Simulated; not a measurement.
Method: DFT PBE, scalar-relativistic, plane waves, PAW. All cells share a 420 eV cutoff and Γ-centred k meshes spaced about 0.3 Å⁻¹ or finer (0.25 for metals, 2π included). Collinear spin where magnetic atoms keep a moment.

Temperature and zero-point effects are left out.

Two relaxed structures of Hg₃PdBr₃Cl₂:

A. (ferromagnetic moments up to 0.7 μB)

```
Hg Pd Br Cl
1.0
     5.16649    0.00000    0.00000
     0.00000    5.38792    0.00000
     0.00000    0.00000   10.95827
Hg Pd Br Cl
3 1 3 2
Direct
  0.00000 0.00000 0.23833
  0.00000 0.00000 0.76167
  0.00000 0.00000 0.50000
  0.50000 0.50000 0.00000
  0.50000 0.50000 0.21810
  0.50000 0.50000 0.78190
  0.00000 0.50000 0.50000
  0.50000 0.00000 0.50000
  0.00000 0.00000 0.00000
```

B. (no moments)

```
Hg Pd Br Cl
1.0
     5.41557    0.00000    0.00000
     0.00000    5.41557    0.00000
     0.00000    0.00000   10.42216
Hg Pd Br Cl
3 1 3 2
Direct
  0.00000 0.50000 0.00000
  0.50000 0.00000 0.00000
  0.50000 0.50000 0.50000
  0.00000 0.00000 0.00000
  0.00000 0.00000 0.23783
  0.00000 0.00000 0.76217
  0.00000 0.00000 0.50000
  0.50000 0.50000 0.71987
  0.50000 0.50000 0.28013
```

Question: Which placement of the atoms is lower in energy, and by how much?

Answer: B is lower, by 175 meV/atom. The two share one framework of sites and differ in which element sits where. A has space group Pmmm (No. 47), 33.9 Å³/atom and no gap on its mesh; B has space group P4/mmm (No. 123), 34.0 Å³/atom and no gap. Counting Br or Cl atoms around Hg and Pd (for each partner element, those within 1.25 times its shortest distance or 1.15 times the sum of covalent radii, where it is the nearest in units of that sum or under 1.3; the shortest distance is added where it is long for a bond; a slash parts the counts of unlike sites), A has Hg 1/4, Pd 2 and B has Hg 2/4 from 3.7 Å, Pd 2. Their magnetic states differ too. In A, Hg on a site of symmetry mm2 is surrounded by 1 Cl at 2.61 Å and 1 Hg at 2.87 Å; around Pd lie 2 Br at 2.39 Å; Br on a site of symmetry mm2 has 1 Pd at 2.39 Å; around Cl on its first site lie 2 Hg at 2.58 Å; 3 more sites not described. In B, Hg on a site of symmetry mmm has 2 Pd at 2.71 Å; Pd is surrounded by 2 Br at 2.48 Å and 4 Hg at 2.71 Å; Br on a site of symmetry 4mm has 1 Pd at 2.48 Å and 1 Br at 2.73 Å; Cl has 1 Hg at 2.29 Å; 2 more sites not described. Both come from trial cells of a structure search, whose lowest cell (Pmm2, 33.8 Å³/atom) lies 15 meV/atom below the lower of the two.

Spin–orbit coupling, which can matter for Hg, is left out. In P4/mmm an odd number of electrons in the primitive cell allows no gap without spin; a larger cell or a magnetic state could open one. The magnetic state reached may not be the lowest. Trial moments fell under 0.15 μB along the way in P4/mmm; another start might hold them. B has imaginary phonons (to 73i cm⁻¹ on its k mesh, which matters in a metal), so it may be a saddle point. Other cells relaxed within their symmetry can be saddle points.

Wall time of the runs, where recorded: PBE single point (2 runs, 9 atoms), 41 to 44 s each on one thread; PBE cell relaxation (3 runs, 9 atoms), 3.1 to 5.1 min each on 1 to 4 threads; PBE phonon run, 8.3 min on 3 threads. They ran on Arm Neoverse V2. Launch command of the longest: `dft run input.yaml --threads 3 --pin off --max-ram 7680MiB --backend cpu --events-out ev --progress --plain --runs-dir out`. Each time covers all that its run computed. The hosts were shared, so the times are rough. The program was a development build.
